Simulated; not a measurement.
Method: DFT PBE, scalar-relativistic, plane waves, PAW. All cells share a 420 eV cutoff and Γ-centred k meshes spaced at most about 0.3 Å⁻¹ (about 0.25 or finer for metals, 2π included). No spin polarisation.

All energies are static (0 K, no zero-point motion).

Problem. Order these relaxed structures of Lu3Zn2Ge by energy, lowest first, with the energy over the lowest of them.
A.

```
CELL_PARAMETERS angstrom
8.00820 0.00000 0.00000
-4.00410 6.93530 0.00000
0.00000 0.00000 3.67617
ATOMIC_POSITIONS crystal
Lu 0.52260 0.47740 0.50000
Lu 0.52260 0.04520 0.50000
Lu 0.95480 0.47740 0.50000
Zn 0.33333 0.66667 0.50000
Zn 0.66667 0.33333 0.00000
Ge 0.00000 0.00000 0.50000
```

B.

```
CELL_PARAMETERS angstrom
4.50038 0.00000 0.00000
0.00000 4.50038 0.00000
0.00000 0.00000 6.91467
ATOMIC_POSITIONS crystal
Lu 0.50000 0.00000 0.98043
Lu 0.00000 0.50000 0.98043
Lu 0.00000 0.00000 0.35572
Zn 0.50000 0.50000 0.28094
Zn 0.00000 0.00000 0.74284
Ge 0.50000 0.50000 0.65963
```

Solution. B (0 meV/atom), A (896 meV/atom). Forms: B P4mm; A P-6m2. Counting Lu or Zn atoms around Ge (for each partner element, those within 1.25 times its shortest distance or 1.15 times the sum of covalent radii, where it is the nearest in units of that sum or under 1.3; a plus sign parts groups by distance over the sum of covalent radii; the shortest distance is added where it exceeds 1.18 times the sum of covalent radii): B has Ge 5+8; A has Ge 6 from 4.0 Å. Both come from invented guesses.

Cells relaxed within their symmetry can be saddle points. Some structure types and database cells were kept out of the candidates from the start, so a known form may be missing.
